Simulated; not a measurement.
Runs of the program on B. It takes space group P4/mmm (No. 123, tetragonal). The conventional cell has a = 2.346 Å, b = 2.346 Å, c = 1.586 Å, α = 90.00°, β = 90.00°, γ = 90.00°. B (site symmetry 4/mmm) is surrounded by 2 B at 1.59 Å. The cell was built by a generator and needn't be a form met in nature.

```csv
level,cutoff (eV),gap on the mesh (eV),pressure (GPa),relaxed volume (Å³/atom)
RPBE,420,none,0.0,(b)
r2SCAN,500,none,0.0,8.82
BLYP,420,none,0.0,10.11
PBEsol,420,none,0.0,8.35
LDA,420,none,0.0,(a)
revPBE,420,none,0.0,8.80
```

Alike in all rows: task relaxation of cell and atoms; potentials or basis built-in PAW; no spin polarisation; cell relaxed; k mesh 11 × 11 × 16; smearing fermi-dirac 0.05 eV.

Task: Fill in the values left out.

Result: (a) 8.18; (b) 8.85.

Caveats: the plane-wave basis is chosen anew once the cell has moved, so the energies of steps on either side of that aren't comparable; the PAW data sets come from PBE, with cores solved anew for the run's functional, which leaves a small shift of forces and pressure; the volume moved by over 15 % (some runs).

A gap of «none» marks a metal or a gap under the smearing width.

Runs at the PBE level aren't shown here.

Wall time of the runs: revPBE cell relaxation, 0.9 s; RPBE cell relaxation, 1.3 s; LDA cell relaxation, 1.4 s; PBEsol cell relaxation, 1.4 s; r2SCAN cell relaxation, 1.5 s; BLYP cell relaxation, 2 s. They ran on 2 threads of AMD EPYC 9R45 (Zen 5). The times give a sense of scale, and aren't a controlled comparison. The hosts were shared, and the program was a development build.
